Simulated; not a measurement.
```yaml
crystal:
  lattice:
    - [4.2028790335, -0.0030061575, 0.0007533679]
    - [-2.1040429254, 3.6443092483, -0.0015067357]
    - [0.0008157181, -0.0014128653, 4.0759930747]
  atoms:
    - { symbol: Ho, position: [0.0, 0.0, 0.0] }
    - { symbol: Ga, position: [0.3336670763, 0.6668335382, 0.5] }
    - { symbol: Ga, position: [0.6663329237, 0.3331664618, 0.5] }
basis:
  ecutwfc: 420
  ecutrho_ratio: 4
kpoints:
  mp_grid: { grid: [8, 8, 6] }
hamiltonian:
  xc: pbe
  hubbard: { sites: [{ species: Ho, l: f, u_eff: 6.0 }] }
scf:
  occupations: { method: gaussian, width: 0.05 }
output:
  forces: true
  stress: true
  eigenvalues: true
  populations: true
  hubbard: { sites: [{ species: Ho, l: f }] }
```

What does this input ask for?

It asks for a single-point calculation of HoGa2 with PBE+U (U_eff = 6 eV on Ho 4f) (scalar-relativistic), a cutoff of 420 eV (density cutoff 4 times that), a Γ-centred 8×8×6 mesh and Gaussian smearing of 0.05 eV, without spin polarisation. Forces, stress and eigenvalues are wanted, and also Löwdin populations, the open shells' occupation matrices.

How large is the problem?

47 valence electrons, 1203 plane waves at Γ, 4 symmetry operations and 114 irreducible k-points; it took 26 SCF iterations in all.

Launched as:
```sh
dft run input.yaml --threads 2 --pin off --max-ram 2662MiB --backend cpu --events-out ev --progress --plain --runs-dir out
```

About how long does the run take on 2 threads of Intel(R) Xeon(R) Platinum 8175M CPU @ 2.50GHz (Skylake/Cascade Lake), on a shared host, and how much memory does it need?

About 30 s, with a peak of 0.66 GiB.

The start was a prototype's sites filled with these elements; the Crystallography Open Database holds the compound in this structure.

This is a comparison run: without spin polarisation an open f shell isn't in its ground state, so the input isn't a model for production.
